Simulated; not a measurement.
Relaxing As2Ir

All numbers below come from DFT PBE, scalar-relativistic, plane waves, PAW. Cutoff 420 eV, Γ-centred k mesh, Gaussian smearing, no spin polarisation in the final step.

As2Ir was placed on the rutile structure type (P4_2/mnm, No. 136), with Ir in place of Ti, As in place of O, at a guessed volume.

```
CELL_PARAMETERS angstrom
5.50394 0.00000 0.00000
0.00000 5.50394 0.00000
0.00000 0.00000 3.54510
ATOMIC_POSITIONS crystal
As 0.30600 0.30600 0.00000
As 0.19400 0.80600 0.50000
As 0.69400 0.69400 0.00000
As 0.80600 0.19400 0.50000
Ir 0.00000 0.00000 0.00000
Ir 0.50000 0.50000 0.50000
```

Cell and atoms relax at zero pressure; the relaxation can't lower the symmetry of the start. After a coarse first stage the cell is made exact in the group found at 0.06 Å.

The zero of energy is the elements' standard structures at the same level; no fitted shifts are applied.

Describe the relaxed structure.

It keeps P4_2/mnm (No. 136). The result has the rutile structure. Conventional cell: a = 5.621 Å, c = 3.905 Å. As is coordinated by 3 Ir at 2.43–2.49 Å; Ir has 6 As at 2.43–2.49 Å.

```cif
data_structure
_symmetry_space_group_name_H-M 'P4_2/mnm'
_symmetry_Int_Tables_number 136
_cell_length_a 5.6214
_cell_length_b 5.6214
_cell_length_c 3.9055
_cell_angle_alpha 90.000
_cell_angle_beta 90.000
_cell_angle_gamma 90.000
_cell_volume 123.41
loop_
_atom_site_label
_atom_site_type_symbol
_atom_site_symmetry_multiplicity
_atom_site_Wyckoff_symbol
_atom_site_fract_x
_atom_site_fract_y
_atom_site_fract_z
_atom_site_occupancy
As1 As 4 f 0.30629 0.30629 0.00000 1
Ir1 Ir 2 a 0.00000 0.00000 0.00000 1
```

What are its volume, energy, density and gap?

The volume per atom is 20.57 Å³, the density is 9.20 g/cm³ and the energy over the elements is -0.01 eV/atom. The gap on the 8×8×10 mesh is 0 eV (a metal).

The final run used a 8×8×10 mesh on its 6-atom cell and 0.10 eV smearing. The k mesh leaves about 4 meV/atom of noise in metals. Spin–orbit coupling is left out. A structure relaxed within its symmetry needn't be a true minimum.

Cost: 3 runs of about 3.6 core-minutes in all, on Intel Xeon Platinum 8259CL (Skylake/Cascade Lake) (shared hosts).